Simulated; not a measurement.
## YSb (rocksalt structure)

The computed numbers are results of PBE, scalar-relativistic (no spin polarisation) in a plane-wave PAW code at 420 eV, Γ-centred 10×10×10 mesh, 0.05 eV Gaussian smearing. The datasets are the program's generated set soft_2.

```
Y Sb
1.0
     0.00000    3.10114    3.10114
     3.10114    0.00000    3.10114
     3.10114    3.10114    0.00000
Y Sb
1 1
Direct
  0.50000 0.50000 0.50000
  0.00000 0.00000 0.00000
```

The start was a prototype's sites filled with these elements; the Crystallography Open Database holds the compound in this structure.

The cell is relaxed to zero pressure at this level.

The cell has space group Fm-3m (read at 0.01 Å). In it the stress is 0.07, 0.07, 0.07, 0.00, 0.00, 0.00 GPa and the largest force component 0.000 eV/Å. Each change below starts from this cell, without further relaxation. Stress is in GPa, positive in compression, in the order xx, yy, zz, yz, xz, xy; energies are counted from the cell above and are free energies with the smearing's entropy, which match forces and stress in a metal.

**Question.** What happens when atom 1 (Y) is moved by 0.05 Å along z?

**Answer.** The energy changes by 6.0 meV per cell, and the force on it along the shift is -0.239 eV/Å (−F/u = 4.79 eV/Å²). Stress: 0.06, 0.06, 0.24, 0.00, 0.00, 0.00.
```tsv
atom	Fx (eV/Å)	Fy	Fz
Y1	0.000	0.000	-0.239
Sb2	0.000	0.000	0.239
```
In a harmonic crystal the energy would rise by −½F·u = ½ × 4.79 × 0.05² eV = 6.0 meV, which matches.

**Question.** One atom was moved along a Cartesian axis, and these forces appeared. Which atom, and about how far?
```tsv
atom	Fx (eV/Å)	Fy	Fz
Y1	0.574	0.000	0.000
Sb2	-0.574	0.000	0.000
```

**Answer.** Atom 2 (Sb) is moved by 0.12 Å along x; the energy changes by 34.4 meV per cell. Moving the other atom the opposite way is the same thing.

**Question.** A single strain component, atoms carried along, gave the stress 0.06, 0.07, 0.07, -0.19, 0.00, 0.00. Which component, and about how large?

**Answer.** An engineering strain of 1 % in yz; the energy changes by 0.4 meV per cell.

**Question.** A single strain component, atoms carried along, gave the stress 0.45, 3.29, 0.45, 0.00, 0.00, 0.00. Which component, and about how large?

**Answer.** An engineering strain of -2 % in yy; the energy changes by 12.0 meV per cell.

**Question.** All atoms and the cell are disturbed at random:
```xyz
2
Lattice="-0.0042 3.1503 3.1206 3.0738 0.0228 3.0936 3.0749 3.1244 0.0217" Properties=species:S:1:pos:R:3 pbc="T T T"
Y     3.1667    3.1478    3.2199
Sb   -0.0945    0.0009   -0.1019
```
Give the energy change, the stress and the forces.

**Answer.** 196.1 meV per cell; stress 3.65, -1.02, 3.15, -0.33, -1.11, 0.04 GPa.
```tsv
atom	Fx (eV/Å)	Fy	Fz
Y1	-0.985	-0.008	-0.995
Sb2	0.985	0.008	0.995
```

**Question.** All atoms and the cell are disturbed at random:
```xyz
2
Lattice="0.0071 3.0644 3.1767 3.0760 -0.0171 3.2009 3.0539 3.0665 0.0050" Properties=species:S:1:pos:R:3 pbc="T T T"
Y     3.1177    3.0387    3.1834
Sb   -0.0492    0.0181    0.0079
```
Give the energy change, the stress and the forces.

**Answer.** 53.0 meV per cell; stress 2.44, 1.19, -2.93, 0.13, -0.14, 0.24 GPa.
```tsv
atom	Fx (eV/Å)	Fy	Fz
Y1	-0.555	0.190	0.041
Sb2	0.555	-0.190	-0.041
```

Scalar-relativistic only: spin–orbit splittings of the heavy atoms' levels are missing.

Time and hardware: 7 timed runs behind this (PBE single point; inputs of 2 atoms) took 2.5 to 24 s of wall time each (median 6.4 s), on 2 threads of Arm Neoverse V1. Launch command: `dft run input.yaml --threads 2 --pin off --max-ram 2662MiB --backend cpu --events-out ev --progress --plain --runs-dir out`. The hosts were shared, and the program was a development build.
